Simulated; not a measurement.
# Two self-consistent states of CuO, rocksalt type

An SCF can end in more than one state. Here CuO, rocksalt type, a structure type of another compound, with these elements put in, is run from each state found earlier: which lies lowest, and what else changes?

Computed, not measured: unnamed code, DFT, r2SCAN, with U_eff = 4.43 eV on Cu d, plane waves, PAW.

### Step 1. Geometry

Symmetry: Fm-3m, No. 225, cubic system. The conventional cell has a = 4.197 Å, b = 4.197 Å, c = 4.197 Å, α = 90.00°, β = 90.00°, γ = 90.00°. Cu (site symmetry m-3m) is surrounded by 6 O at 2.10 Å. O (site symmetry m-3m) is surrounded by 6 Cu at 2.10 Å.

As a file:

```
CELL_PARAMETERS angstrom
4.19703 2.09852 2.09852
2.09852 4.19703 2.09852
2.09852 2.09852 4.19703
ATOMIC_POSITIONS crystal
Cu 0.00000 0.00000 0.00000
Cu 0.50000 0.50000 0.50000
O 0.25000 0.25000 0.25000
O 0.75000 0.75000 0.75000
```

The states: A, Cu1 up, Cu2 down (collinear spin); B, Cu1 up, Cu2 up (collinear spin). Each run reads its own saved solution as saved_state.

### Step 2. Run from state A

Input file input.yaml:

```yaml
crystal:
  lattice:
    - [4.19703068, 2.09851534, 2.09851534]
    - [2.09851534, 4.19703068, 2.09851534]
    - [2.09851534, 2.09851534, 4.19703068]
  symmetry: { detect: false, time_reversal: true }
  atoms:
    - { symbol: Cu, position: [0.0, 0.0, 0.0], spin: 1.0 }
    - { symbol: Cu, position: [0.5, 0.5, 0.5], spin: -1.0 }
    - { symbol: O, position: [0.25, 0.25, 0.25] }
    - { symbol: O, position: [0.75, 0.75, 0.75] }
kpoints:
  mp_grid: { grid: [7, 7, 7], shift: [0, 0, 0] }
magnetization:
  spin_polarized: true
scf:
  occupations: { method: fermi_dirac }
  lower_state_search: "off"
  max_iter: 200
hamiltonian:
  pseudopotentials: { kind: paw }
  xc: r2scan
  hubbard:
    projectors: all-electron-ortho-atomic
    sites: [{ species: Cu, l: d, u_eff: 4.43 }]
basis:
  ecutwfc: 500
  fft_grid_basis: typed
output:
  forces: true
  stress: true
  eigenvalues: true
  bader: true
  populations: true
  elf: true
  write_potential: true
  volumetric_format: npy
  dos:
    e_range: [-12, 8]
    de: 0.05
    projected: { site_lists: { Cu: [Cu], O: [O] } }
checkpoint:
  read: saved_state
```

Log:

```text
Warning: RAYON_NUM_THREADS=1 ignored (pool sized by the plan → 1); use --threads N
Cu: projections on atomic orbitals take those of the free atom [Ne] 3s2 3p6 3d10 4s1, of charge +0.00 (hamiltonian.pseudopotentials.projection_atoms); the dataset's partial waves leave at most 2.0e-6 of an orbital's norm unspanned inside its sphere
O: projections on atomic orbitals take those of the free atom [He] 2s2 2p4, of charge +0.00 (hamiltonian.pseudopotentials.projection_atoms); the dataset's partial waves leave at most 1.9e-8 of an orbital's norm unspanned inside its sphere
Engine: dft, aarch64-unknown-linux-gnu
Pseudopotentials: kind: paw
Pseudopotential: Cu, paw, valence charge 19, recommended cutoff 500 eV (meta_gga), Cu.paw
Pseudopotential: O, paw, valence charge 6, recommended cutoff 500 eV (meta_gga), O.paw
Functional definition: r2SCAN
  parameter k0 = 0.174
  parameter k1 = 0.065
  parameter a1 = 4.9479
  exchange = r2scan_x(k0 = k0, k1 = k1, a1 = a1)
  correlation = r2scan_c
Crystal: 4 atoms, lattice volume = 36.965 Å³
Basis set: ecut = 500 eV, 923 PW (Γ), exchange–correlation on 160×160×160 points (64 copies of the dense FFT grid, shifted against one another)
Bands: 32, of which v1, the nominal top of the filled ones, is band 25 counted from 1 (24 counted from 0)
Symmetry: 1 space group operations
k-points: 172 of 343 (time reversal used)
Non-local potential: Cu, projectors of the file, l = 0: 3, l = 1: 2, l = 2: 3, l = 3: 1
Non-local potential: O, projectors of the file, l = 0: 2, l = 1: 2, l = 2: 1
PAW form: soft (Blöchl's): semilocal exchange-correlation on the pseudo side does not see the compensation charge
PAW frozen core: Cu, regenerated for the run's functional (the file was generated under x = pbe(κ = 0.804, μ = 0.2195149727645171), c = pbe(β = 0.06672455060314922))
PAW frozen core: O, regenerated for the run's functional (the file was generated under x = pbe(κ = 0.804, μ = 0.2195149727645171), c = pbe(β = 0.06672455060314922))
PAW one-centre angular grid: Cu, 590 points (default); XC on 160 Gauss nodes
PAW one-centre angular grid: O, 302 points (default); XC on 160 Gauss nodes
Initial density: read from a saved state, or passed on in memory by an earlier SCF of this step, an earlier step, the calling program or the single point that the run made first
Starting moments: Σ|m| = 2 μB on 2 of 4 sites; this step starts from the density that it was given
Initial wavefunctions: pseudopotential atomic-orbital guess
Functional: x = r2scan, c = r2scan; τ floored in thin density (d = 2e-4 eV/Å³)
iter 1 solved again at ethr=1.53e-5 eV; its pass at ethr=3.10e-3 eV (dr2=7.64e-3 eV) is discarded
SCF iter   1: F=-14395.045719 eV  HF=-14394.696412 eV  |F-HF|=3.49e-1  |Δ(HF+E_count)|=         —  Δρ=1.19e-2 (↑1.19e-2 ↓1.19e-2)  dr2=7.61e-3  dr2_τ=1.32e-3  dr2_m=1.97e-2  M=0.000 μB ∫|m|=1.666 μB  β_m=1.00  ethr=1.53e-5  ⟨swp⟩=2.4  Hψ=58851  notcnv=0
preconditioner: auto → none  [insulator: Δε(μ)=0.624 eV  Ē_g=15.690 eV  σ=0.100 eV  W_gap=0.91  n_scr=16 (ndim 8)  ℏωp=35.6 eV  f_vac=0.004  D(μ)=0.06/eV (n_scr^D=0)  ε∞_Penn≈6.2]
SCF iter   2: F=-14395.056521 eV  HF=-14395.017649 eV  |F-HF|=3.89e-2  |Δ(HF+E_count)|=   3.21e-1  Δρ=6.50e-3 (↑6.50e-3 ↓6.50e-3)  dr2=3.80e-3  dr2_τ=1.61e-3  dr2_m=3.80e-5  M=0.000 μB ∫|m|=1.664 μB  β_m=1.00  ethr=1.52e-5  ⟨swp⟩=2.0  Hψ=23392  notcnv=0  κ⁻¹=1.0e0(r=1)
SCF iter   3: F=-14395.057276 eV  HF=-14395.057665 eV  |F-HF|=3.89e-4  |Δ(HF+E_count)|=   4.00e-2  Δρ=9.86e-4 (↑9.41e-4 ↓9.86e-4)  dr2=7.08e-4  dr2_τ=1.87e-5  dr2_m=5.39e-5  M=-0.000 μB ∫|m|=1.659 μB  β_m=0.30  ethr=7.59e-6  ⟨swp⟩=2.0  Hψ=23397  notcnv=0  κ⁻¹=3.3e-2(r=2)
SCF iter   4: F=-14395.057647 eV  HF=-14395.057648 eV  |F-HF|=1.22e-6  |Δ(HF+E_count)|=   1.69e-5  Δρ=5.99e-4 (↑5.84e-4 ↓5.99e-4)  dr2=2.16e-4  dr2_τ=8.15e-6  dr2_m=1.29e-5  M=-0.000 μB ∫|m|=1.660 μB  β_m=0.30  ethr=1.42e-6  ⟨swp⟩=1.0  Hψ=12384  notcnv=0  κ⁻¹=6.2e-3(r=3)
SCF iter   5: F=-14395.057799 eV  HF=-14395.057794 eV  |F-HF|=4.41e-6  |Δ(HF+E_count)|=   1.46e-4  Δρ=1.05e-4 (↑1.05e-4 ↓1.05e-4)  dr2=5.64e-6  dr2_τ=1.40e-6  dr2_m=3.41e-7  M=-0.000 μB ∫|m|=1.662 μB  β_m=1.00  ethr=4.32e-7  ⟨swp⟩=2.0  Hψ=17400  notcnv=0  κ⁻¹=6.9e-5(r=4)
SCF iter   6: F=-14395.057802 eV  HF=-14395.057801 eV  |F-HF|=1.26e-6  |Δ(HF+E_count)|=   7.09e-6  Δρ=6.46e-5 (↑6.46e-5 ↓5.62e-5)  dr2=2.31e-6  dr2_τ=8.53e-8  dr2_m=1.73e-7  M=0.000 μB ∫|m|=1.662 μB  β_m=0.30  ethr=1.13e-8  ⟨swp⟩=2.0  Hψ=18165  notcnv=0  κ⁻¹=4.0e-5(r=5)
SCF iter   7: F=-14395.057805 eV  HF=-14395.057803 eV  |F-HF|=2.16e-6  |Δ(HF+E_count)|=   1.87e-6  Δρ=2.59e-5 (↑2.59e-5 ↓2.54e-5)  dr2=2.11e-7  dr2_τ=1.21e-8  dr2_m=6.08e-8  M=-0.000 μB ∫|m|=1.662 μB  β_m=0.30  ethr=4.63e-9  ⟨swp⟩=1.6  Hψ=15916  notcnv=0
Mixer restart at iter 7: flushing history
spin-set hold released at iteration 7 (settled: charge residual and site-moment steps within their bounds): the magnetisation degrees of freedom join the quasi-Newton model from the next iteration; the mixer history was flushed
SCF iter   8: F=-14395.057806 eV  HF=-14395.057804 eV  |F-HF|=1.91e-6  |Δ(HF+E_count)|=   1.36e-6  Δρ=3.50e-5 (↑3.09e-5 ↓3.50e-5)  dr2=3.12e-7  dr2_τ=8.38e-9  dr2_m=2.04e-7  M=0.000 μB ∫|m|=1.662 μB  β_m=0.30  ethr=2.00e-10  ⟨swp⟩=7.4  Hψ=61628  notcnv=0  κ⁻¹=1.0e0(r=1)
SCF iter   9: F=-14395.057807 eV  HF=-14395.057805 eV  |F-HF|=1.82e-6  |Δ(HF+E_count)|=   3.43e-7  Δρ=3.33e-5 (↑3.11e-5 ↓3.33e-5)  dr2=2.33e-7  dr2_τ=6.01e-9  dr2_m=2.08e-7  M=-0.000 μB ∫|m|=1.662 μB  β_m=0.30  ethr=4.22e-10  ⟨swp⟩=1.0  Hψ=11008  notcnv=0  κ⁻¹=7.3e-3(r=2)
SCF iter  10: F=-14395.057808 eV  HF=-14395.057807 eV  |F-HF|=1.26e-6  |Δ(HF+E_count)|=   1.86e-6  Δρ=3.81e-5 (↑3.39e-5 ↓3.81e-5)  dr2=2.53e-7  dr2_τ=5.62e-9  dr2_m=2.79e-7  M=0.000 μB ∫|m|=1.662 μB  β_m=0.30  ethr=4.22e-10  ⟨swp⟩=2.0  Hψ=19597  notcnv=0  κ⁻¹=2.5e-3(r=3)
SCF iter  11: F=-14395.057809 eV  HF=-14395.057808 eV  |F-HF|=9.23e-7  |Δ(HF+E_count)|=   1.83e-6  Δρ=3.52e-5 (↑3.52e-5 ↓3.19e-5)  dr2=2.06e-7  dr2_τ=5.18e-9  dr2_m=2.34e-7  M=-0.000 μB ∫|m|=1.662 μB  β_m=0.30  ethr=4.22e-10  ⟨swp⟩=2.0  Hψ=19608  notcnv=0  κ⁻¹=1.7e-3(r=4)
SCF iter  12: F=-14395.057812 eV  HF=-14395.057812 eV  |F-HF|=5.70e-7  |Δ(HF+E_count)|=   3.21e-6  Δρ=2.44e-5 (↑2.44e-5 ↓2.38e-5)  dr2=8.99e-8  dr2_τ=2.77e-9  dr2_m=1.06e-7  M=0.000 μB ∫|m|=1.663 μB  β_m=0.30  ethr=2.00e-10  ⟨swp⟩=5.3  Hψ=66958  notcnv=0  κ⁻¹=6.3e-4(r=5)
SCF iter  13: F=-14395.057814 eV  HF=-14395.057814 eV  |F-HF|=4.32e-7  |Δ(HF+E_count)|=   1.86e-6  Δρ=2.30e-5 (↑2.30e-5 ↓2.30e-5)  dr2=7.26e-8  dr2_τ=2.46e-9  dr2_m=1.09e-7  M=-0.000 μB ∫|m|=1.663 μB  β_m=0.30  ethr=1.80e-10  ⟨swp⟩=8.1  Hψ=72022  notcnv=0  κ⁻¹=6.0e-4(r=6)
SCF iter  14: F=-14395.057818 eV  HF=-14395.057818 eV  |F-HF|=1.04e-7  |Δ(HF+E_count)|=   4.22e-6  Δρ=1.55e-5 (↑1.55e-5 ↓1.54e-5)  dr2=3.11e-8  dr2_τ=1.07e-9  dr2_m=5.75e-8  M=-0.000 μB ∫|m|=1.663 μB  β_m=0.30  ethr=1.45e-10  ⟨swp⟩=9.2  Hψ=86704  notcnv=0  κ⁻¹=3.6e-4(r=7)
SCF iter  15: F=-14395.057819 eV  HF=-14395.057819 eV  |F-HF|=2.88e-9  |Δ(HF+E_count)|=   9.43e-7  Δρ=5.52e-6 (↑5.52e-6 ↓5.41e-6)  dr2=9.39e-9  dr2_τ=2.16e-10  dr2_m=6.04e-9  M=-0.000 μB ∫|m|=1.663 μB  ethr=6.23e-11  ⟨swp⟩=8.7  Hψ=74483  notcnv=0
SCF 1 converged in 15 iterations: F = -14395.057819 eV  dr2 = 9.39e-9
  Residual-converged pass: ⟨swp⟩=1.0  Hψ=12389  notcnv=0  max |occ|·‖R‖ = 7.1e-9 eV (tolerance 1.0e-8 eV)  dr2=9.39e-9  dr2_τ=2.16e-10  dr2_m=6.04e-9  dr2_onsite=1.31e-8  max |Δocc| = 3.9e-12
this state was not tested for a lower state beside it, because the mixer in use, unlike msr1, does not test its closes by its own steps (another_mixer; see scf.mixing.algorithm and scf.lower_state_search)
SCF converged after 15 iterations
Magnetization: -0.0000 μB (25.0000 up, 25.0000 down)
Absolute magnetization: 1.6586 μB (∫|ρ↑−ρ↓|, with the PAW one-centre terms)
Spin contamination: 0.9549 ħ² per cell (⟨S²⟩ above its minimum at these occupations)
Per-site moments (μB) at R_I (Å): [(0.6983333476158329, 0.8656375777499999), (-0.6983322839953748, 0.8656375777500002), (-1.7949148398889406e-6, 0.8656375777500002), (-1.790409135487214e-6, 0.8656375777499999)]
Free energy (F): -14395.057819 eV
Harris-Foulkes:  -14395.057819 eV  (|F-HF|=2.88e-9)
Internal energy: -14395.054563 eV  (E = F + TS)
E sigma→0 (E₀):  -14395.056191 eV
Entropy (-TS):   -0.003256 eV (-0.814 meV/atom)
Fermi energy:    13.582890 eV
--- Per-component energies (eV) ---
  E_band       = -884.358439
  E_kinetic    = 942.953910
  E_local      = -9083.804973  (includes V_loc(G=0)·N_el)
  E_nonlocal   = 886.896449
  E_hartree    = 3939.400191
  E_xc         = -312.003933
  E_vxc        = -455.177331  (∫ρ·V_xc dr)
  E_hubbard    = 1.121184  (on-site DFT+U / exact-exchange correction)
  E_vhub       = -38.831582  (the Hubbard potential's part of the band-sum identity)
  E_paw        = -3671.598443  (= ΣΔE_a)
  E_vpaw       = -1045.062938  (= ΣTr[D̂ρ^β])
  E_aug_tail   = 0.002258  (compensation charges beyond the density's cutoff)
  E_vtau       = 29.858622  (kinetic-family band-sum trace: ∫τ·v_τ [+ j·A + Jᵃ·Aᵃ] dr)
  E_ewald      = -7097.355107
  E_core_change = -0.666098  (= ΣΔE_core)
  E_smearing   = -0.003256  (= −TS)
  E_closure    = -0.000000  (closes the sum)
  Σ components = -14395.057819   (vs F -14395.057819, Δ=0.00e0)
--- Forces (eV/Å), atoms counted from 1 ---
  atom   1  Cu     0.00000136     0.00000118     0.00000045
  atom   2  Cu    -0.00000043    -0.00000104    -0.00000129
  atom   3  O     -1.20688372    -0.00008449     1.20697857
  atom   4  O      1.20688348     0.00008489    -1.20697831
  max |Σ_I F_I| component: 6.91e-7 eV/Å
--- Stress (GPa, compression-positive) ---
       -0.117485      -0.030445       0.004268
       -0.030300      10.412121      -0.030455
        0.004300      -0.030392      -0.116497
  P = ⅓ Tr σ = 3.3927 GPa (33.927 kbar)
--- Band table (eV; the first three rows and the last of 344) ---
  k-point 0 ↑: bands = ["-103.9264", "-102.6129", "-60.8253", "-59.3738", "-58.9511", "-58.6015", "-58.4402", "-58.3567", "-7.0850", "-5.7186", "4.9938", "5.8225", "7.0881", "7.7429", "7.7887", "7.9066", "8.1269", "8.7298", "8.9320", "9.9062", "11.0291", "11.1101", "11.2673", "11.3423", "13.2401", "14.8605", "15.5733", "19.8737", "24.2741", "28.0340", "28.0840", "32.5480"]
  k-point 1 ↑: bands = ["-103.9259", "-102.6125", "-60.8266", "-59.3744", "-58.9518", "-58.6022", "-58.4408", "-58.3584", "-6.8815", "-5.7227", "5.3187", "5.9202", "7.2019", "7.4765", "7.6937", "7.7825", "8.0080", "8.6082", "8.9122", "9.8348", "10.3782", "10.7585", "11.4943", "11.6455", "12.4628", "14.6945", "16.8826", "21.0172", "23.8605", "26.6794", "28.5870", "29.3657"]
  k-point 2 ↑: bands = ["-103.9251", "-102.6119", "-60.8296", "-59.3759", "-58.9532", "-58.6037", "-58.4422", "-58.3620", "-6.3933", "-5.7078", "5.6680", "6.3320", "6.7127", "7.2442", "7.3932", "7.7821", "8.0119", "8.5923", "8.8224", "9.6397", "9.9332", "10.2683", "10.7229", "11.8397", "12.2982", "14.4702", "19.1517", "22.7622", "23.1961", "25.1590", "26.5987", "28.2121"]
  k-point 171 ↓: bands = ["-103.9251", "-102.6120", "-60.8319", "-59.3771", "-58.9542", "-58.6048", "-58.4433", "-58.3646", "-5.9334", "-5.7096", "5.6569", "5.8271", "6.7318", "7.0783", "7.3088", "7.9903", "8.2105", "8.5227", "8.6963", "9.4950", "9.8914", "10.1455", "10.8725", "11.4463", "12.0777", "14.5161", "20.7443", "21.9888", "23.3754", "24.7606", "25.8904", "26.1111"]
Occupation matrices written to <dir>
--- Löwdin populations: 4 sites ---
  site symbol       q [e]    m [muB]
     0     Cu     17.7852     0.6609
     1     Cu     17.7852    -0.6609
     2      O      7.0813    -0.0000
     3      O      7.0813    -0.0000
  spilling = 0.005340 (of n_electrons = 50.000000)
--- Bader charges: 4 sites ---
  site symbol  charge [e]  shift [e]    m [muB]
     0     Cu      1.2296     0.0037     0.6943
     1     Cu      1.2296     0.0037    -0.6943
     2      O     -1.2296     0.0037     0.0000
     3      O     -1.2296     0.0037     0.0000
  estimated error of the sums over rays = 4.1e-4 e
```

Run time: 4.3 min. Hardware: 1 thread of an Arm CPU, shared host; peak memory 1.1 GiB.

### Step 3. State A: levels and charges

Counts of states in windows (eV from the Fermi level; tetrahedra), total and projected:

```tsv
from	to	total	up	down	Cu d	O p
-9.0	-8.0	0.44	0.22	0.22	0.21	0.18
-8.0	-7.0	3.83	1.92	1.92	2.40	1.19
-7.0	-6.0	5.52	2.76	2.76	3.80	1.59
-6.0	-5.0	5.25	2.62	2.62	4.58	0.60
-5.0	-4.0	4.29	2.15	2.15	3.36	0.80
-4.0	-3.0	4.82	2.41	2.41	2.23	2.24
-3.0	-2.0	3.08	1.54	1.54	0.91	2.03
-2.0	-1.0	2.01	1.01	1.01	0.66	1.27
-1.0	0.0	0.77	0.38	0.38	0.23	0.52
0.0	1.0	1.48	0.74	0.74	1.05	0.36
1.0	2.0	0.53	0.26	0.26	0.34	0.17
2.0	3.0	0.02	0.01	0.01	0.00	0.00
3.0	4.0	0.08	0.04	0.04	0.00	0.01
```

On the mesh the valence top lies at -0.34 eV and the conduction bottom at 0.28 eV on this scale.

Gathered by element (positive charge: electrons given up): Löwdin charges also hold the electrons that the projection spills.

```tsv
element	atoms	Bader charge (e)	Bader volume (Å³)	Löwdin charge (e)	Bader moment, size (μB)
Cu	2	+1.23	8.4	+1.21	0.69
O	2	-1.23	10.1	-1.08	0.00
```

The Löwdin projection spills 0.5 % of the electrons and depends on the orbitals chosen; where it disagrees with Bader's partition, neither is an observable.

Occupation eigenvalues of the Hubbard shells:

```tsv
atom	shell	spin	eigenvalues
Cu1	d	up	0.98 0.99 1.00 1.00 1.00
Cu1	d	down	0.31 0.99 1.00 1.00 1.00
Cu2	d	up	0.31 0.99 1.00 1.00 1.00
Cu2	d	down	0.98 0.99 1.00 1.00 1.00
```

The main site moments: Cu1 up, Cu2 down.

[end of part 1 of 2]
